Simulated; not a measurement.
**PbO-type LaP**

Level of theory: DFT, PBE, scalar-relativistic, no spin polarisation; plane waves to 420 eV with PAW datasets, 8×8×10 k-mesh, Gaussian smearing of 0.05 eV. The datasets are the program's generated set soft_2.

```cif
data_structure
_symmetry_space_group_name_H-M 'P4/nmm:1'
_symmetry_Int_Tables_number 129
_cell_length_a 5.2162
_cell_length_b 5.2162
_cell_length_c 3.7253
_cell_angle_alpha 90.000
_cell_angle_beta 90.000
_cell_angle_gamma 90.000
_cell_volume 101.36
loop_
_atom_site_label
_atom_site_type_symbol
_atom_site_symmetry_multiplicity
_atom_site_Wyckoff_symbol
_atom_site_fract_x
_atom_site_fract_y
_atom_site_fract_z
_atom_site_occupancy
La1 La 2 c 0.50000 0.00000 0.34975 1
P1 P 2 a 0.00000 0.00000 0.00000 1
```

The start was a prototype's sites filled with these elements. The Crystallography Open Database lists the compound in space group Fm-3m (rock salt), so this is a trial structure.

The cell above was scaled in volume, and shape and atoms were relaxed at each volume within its symmetry. Energies are counted from the cell above.

The cell is relaxed to zero pressure at this level.

```
V (Å³/atom)  ΔE (meV/atom)  P (GPa)
      23.95           12.9      3.1
      24.33            6.6      2.1
      24.83            1.6      1.0
      25.34            0.0      0.0
      25.85            1.4     -0.9
      26.35            5.5     -1.7
      27.11           16.0     -2.7
      27.87              ?        ?
```

Problem. Fill in the withheld row.

Solution. ΔE (meV/atom): 30.5, P (GPa): -3.4.

Problem. What do the points give for the equilibrium volume, the bulk modulus and its pressure derivative (third-order Birch–Murnaghan)?

Solution. V0 = 25.34 Å³/atom, B0 = 48 GPa, B0′ isn't fixed: the energies give 5.7, and a fit of the pressures differs by over 0.35.

B0·V0 = 47.7 GPa × 25.34 Å³ = 7.54 eV/atom sets the scale: near the minimum ΔE ≈ ½ B0 V0 x², with x = V/V0 − 1, and a pressure of 0.5 GPa squeezes the volume by about 1 %. At the ends of the curve: x = −5.5 % predicts 11.4 meV/atom and the run gives 12.9; x = +10.0 % predicts 37.8 meV/atom and the run gives 30.5. The curve is steeper than the parabola on the compressed side and flatter on the expanded side: the bulk modulus rises with pressure.

Scalar-relativistic only: spin–orbit splittings of the heavy atoms' levels are missing. The run is a metal.

Wall times with 4 atoms in the input, where recorded: PBE fixed-volume relaxation (7 runs), 24 to 38 s each; PBE single point, 32 s. They ran on 2 threads of Arm Neoverse V2. Launch command: `dft run input.yaml --threads 2 --pin off --max-ram 2662MiB --backend cpu --events-out ev --progress --plain --runs-dir out`. This isn't a like-for-like benchmark. The hosts were shared with other jobs. The program was a development build.
